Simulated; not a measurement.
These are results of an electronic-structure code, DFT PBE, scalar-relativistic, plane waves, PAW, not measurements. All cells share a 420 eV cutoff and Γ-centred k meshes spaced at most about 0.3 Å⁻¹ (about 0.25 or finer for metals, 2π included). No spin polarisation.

All energies are static (0 K, no zero-point motion).

Question: Order these relaxed structures of HfSi₃ by energy, lowest first, with the energy over the lowest of them.
A.

```
Hf Si
1.0
    -1.89172    1.89172    4.41936
     1.89172   -1.89172    4.41936
     1.89172    1.89172   -4.41936
Hf Si
1 3
Direct
  0.00000 0.00000 0.00000
  0.50000 0.50000 0.00000
  0.25000 0.75000 0.50000
  0.75000 0.25000 0.50000
```

B.

```
Hf Si
1.0
     1.82545   -2.24557    0.00000
     1.82545    2.24557    0.00000
     0.00000    0.00000    7.89656
Hf Si
1 3
Direct
  0.00000 0.00000 0.00000
  0.50000 0.50000 0.74172
  0.00000 0.00000 0.50000
  0.50000 0.50000 0.25828
```

C.

```
Hf Si
1.0
     4.70527    0.00000    0.00000
    -2.35264    4.07489    0.00000
     0.00000    0.00000    5.10191
Hf Si
1 3
Direct
  0.00000 0.00000 0.00000
  0.00000 0.00000 0.50000
  0.33333 0.66667 0.00000
  0.66667 0.33333 0.00000
```

D.

```
Hf Si
1.0
     0.00000    3.22855    3.22855
     3.22855    0.00000    3.22855
     3.22855    3.22855    0.00000
Hf Si
1 3
Direct
  0.50000 0.50000 0.50000
  0.00000 0.00000 0.00000
  0.75000 0.75000 0.75000
  0.25000 0.25000 0.25000
```

E.

```
Hf Si
1.0
     3.97405    0.00000    0.00000
     0.00000    3.97405    0.00000
     0.00000    0.00000    3.97405
Hf Si
1 3
Cartesian
  0.0000 0.0000 0.0000
  0.0000 1.9870 1.9870
  1.9870 0.0000 1.9870
  1.9870 1.9870 0.0000
```

Answer: A (0 meV/atom), E (67 meV/atom), B (213 meV/atom), D (441 meV/atom), C (847 meV/atom). Forms: A TiAl3 (D0_22) type, I4/mmm; E Cu3Au (L1_2) type, Pm-3m; B Cmmm; D BiF3 (D0_3) type, Fm-3m; C anti-Li3N type, P6/mmm. Counting Si atoms around Hf (those within 1.25 times the shortest such distance or 1.15 times the sum of covalent radii, 1.27 where that leaves under three; a plus sign parts nearer from farther groups): A has Hf 12; E has Hf 12; B has Hf 4+4; D has Hf 8+6; C has Hf 8. All come from invented guesses.

Spin–orbit coupling, which can matter for Hf, is left out. Cells relaxed within their symmetry can be saddle points. Some candidate types were left out of the draw beforehand, so a known form may be missing.
